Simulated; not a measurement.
Below is a relaxed structure of BiPd. The cell was found from a structure generator's guess, not taken from experiment.

These are results of an electronic-structure code, DFT PBE, scalar-relativistic, plane waves, PAW, not measurements. Cutoff 420 eV, Γ-centred mesh, Gaussian smearing, no spin polarisation.

```yaml
crystal:
  lattice:
    - [3.50514, 0.00000, 0.00000]
    - [0.00000, 3.50514, 0.00000]
    - [0.00000, 0.00000, 11.25501]
  atoms:
    - { symbol: Bi, position: [0.50000, 0.50000, 0.74516] }
    - { symbol: Bi, position: [0.00000, 0.00000, 0.50000] }
    - { symbol: Bi, position: [0.50000, 0.50000, 0.25484] }
    - { symbol: Pd, position: [0.00000, 0.00000, 0.12619] }
    - { symbol: Pd, position: [0.50000, 0.50000, 0.00000] }
    - { symbol: Pd, position: [0.00000, 0.00000, 0.87381] }
```

The zero of energy is the elements' standard structures at the same level; no fitted shifts are applied.

(1) Find its symmetry and describe it.

(2) How far does it lie from the elements in energy?

(3) Is it a metal?

(4) From what recipe could a structure generator have reached it?

Results:

(1) P4/mmm (No. 123). Conventional cell: a = 3.505 Å, c = 11.255 Å. Around Bi on a site of symmetry 4mm lie 5 Pd at 2.87 Å and 8 Bi at 3.51–3.71 Å; Bi on a site of symmetry 4/mmm has 12 Bi at 3.51–3.71 Å and 2 Pd at 4.21 Å; Pd on a site of symmetry 4mm has 5 Pd at 2.84–2.86 Å, 4 Bi at 2.87 Å, 4 Pd at 3.51 Å and 1 Bi at 4.21 Å; Pd on a site of symmetry 4/mmm is surrounded by 8 Pd at 2.86 Å, 2 Bi at 2.87 Å and 4 Pd at 3.51 Å.

(2) −0.14 eV/atom. A negative formation energy is needed for stability but isn't enough: competing phases decide.

(3) Yes, bands cross the Fermi level on the 10×10×4 mesh.

(4) One such recipe: ordered superstructure of bcc (P4/mmm, No. 123). Other recipes can lead to the same cell.

The last run used a 10×10×4 mesh (in the run's order of axes) for its 6-atom cell and Gaussian smearing of 0.10 eV. Spin–orbit coupling, which can matter for Bi, is left out. A structure relaxed within its symmetry needn't be a true minimum.

Wall-clock times with 6 atoms in the input, where recorded: PBE single point (2 runs), 16 to 57 s each; PBE cell relaxation (2 runs), 2.7 to 6.5 min each. They ran on one thread of AMD EPYC (Zen 3). Launch command: `dft run input.yaml --threads 1 --pin off --max-ram 2560MiB --backend cpu --events-out ev --progress --plain --runs-dir out`. This isn't a like-for-like benchmark. The hosts were shared with other jobs. The program was a development build.
